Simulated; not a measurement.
**Structures of Mn₃Nb: which is lowest?**

Plane-wave DFT with scalar-relativistic PAW potentials, cutoff 420 eV, Γ-centred meshes chosen by cell and gap, Gaussian smearing with energies taken to zero width. Every cell was relaxed (cell and atoms) in a run of its own, within the symmetry of its start. Functional: PBE.

Relaxed structures (starts from databases or built by putting these elements on another compound's sites):
A. Pm-3n, 8 atoms in the computed cell, a = 4.699 Å; sites (symmetry × multiplicity) Mn -4m.2 × 6, Nb m-3. × 2; start: built
B. Pm-3m, 4 atoms in the computed cell, a = 3.768 Å; sites (symmetry × multiplicity) Mn 4/mm.m × 3, Nb m-3m × 1; start: built

Task: Rank them by energy. Could pressure change the order?

Result:
```tsv
structure	group	E − E(lowest) (meV/atom)	V (Å³/atom)	gap on mesh (eV)
B	Pm-3m	0.0	13.37	0.00
A	Pm-3n	51	12.97	0.00
```

B is lowest, 51 meV/atom under A. A is denser by 0.40 Å³/atom, so pressure favours it: ΔE/ΔV, with ΔE in eV and 1 eV/Å³ = 160.2 GPa, gives about 21 GPa for equal enthalpy if both cells were rigid; at such pressures compression changes ΔV much, so this is a scale only. Other structures may lie lower than all of these, and vibrations aren't counted.

Only parallel moments were tried here. Magnetic cells started from one order each; another order can shift an energy by tens of meV per atom.

Cost: of two timed runs behind this (PBE cell relaxation; inputs of 4 to 8 atoms), the shorter needed 60 s of wall time and the longer 2.1 min, on one thread of AMD EPYC 7B13 (Zen 3). Launch command: `dft run input.yaml --threads 1 --pin off --max-ram 2560MiB --backend cpu --events-out ev --progress --plain --runs-dir out`. The hosts were shared with other jobs. The program was a development build.
